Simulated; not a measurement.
All numbers below come from DFT PBE, scalar-relativistic, plane waves, PAW. Settings: cutoff 420 eV, Γ-centred meshes spaced at most about 0.3 Å⁻¹, and about 0.25 Å⁻¹ or finer for metals (2π included), Gaussian smearing. No spin polarisation.

The zero of energy is the elements' standard structures at the same level; no fitted shifts are applied.

Temperature and zero-point effects are left out. The comparison covers the computed candidates alone. Weakly bound directions are ill-defined at this level, which has no dispersion term. The reference form of S is held partly by dispersion forces, which this level lacks.

A search for Nb₂MoS₆ gave 4 distinct relaxed structures. Coordination counts S atoms around Mo and Nb (those within 1.25 times the shortest such distance or 1.15 times the sum of covalent radii, 1.27 where that leaves under three). Cells relaxed within their symmetry can be saddle points.

Problem. Which structure of Nb₂MoS₆ came out lowest?

Solution. The one with space group C2 (No. 5), reached from: Nb/Mo ordered on a cell of NbS2. It has a = 9.909 Å, b = 5.718 Å, c = 7.092 Å, β = 104.0°, 21.7 Å³/atom, no gap on the mesh. Nb is surrounded by 6 S at 2.47–2.48 Å, 3 Mo at 3.30 Å and 3 Nb at 3.30 Å; Mo has 6 S at 2.43 Å and 6 Nb at 3.30 Å; S on its first site is surrounded by 1 Mo at 2.43 Å and 2 Nb at 2.47 Å; around S on its second site lie 1 Mo at 2.43 Å and 2 Nb at 2.47–2.48 Å; 1 more site not described. Its energy over the elements is −0.99 eV/atom. A negative formation energy is needed for stability but isn't enough: competing phases decide. An observed structure of this formula, if there is one, may be missing.

```xyz
9
Lattice="4.9545 -2.8592 0.0000 4.9545 2.8592 0.0000 -1.7188 0.0000 6.8803" Properties=species:S:1:pos:R:3 pbc="T T T"
Nb    3.3031   -1.4625    0.0002
Nb    4.8872   -1.4625    6.8802
Mo    4.9545    1.3971    0.0000
S     6.5720   -0.5288    5.3264
S    -0.1007   -0.5290    5.3265
S     3.2354   -0.4709    5.3266
S     8.2910   -0.5290    1.5538
S     1.6183   -0.5288    1.5540
S     4.9549   -0.4709    1.5537
```

Problem. How much higher is the C2/m structure with 21.5 Å³/atom and coordination Nb 6, Mo 6 (reached from: Nb/Mo ordered on a cell of NbS2)?

Solution. 103 meV/atom. It has no gap on its mesh.

Problem. How much higher is the P-3m1 structure with 21.1 Å³/atom and coordination Nb 6, Mo 6 (reached from: Nb and Mo ordered on cadmium iodide sites)?

Solution. 114 meV/atom. It has no gap on its mesh.

Some structure types and database cells were kept out of the candidates from the start, so a known form may be missing.
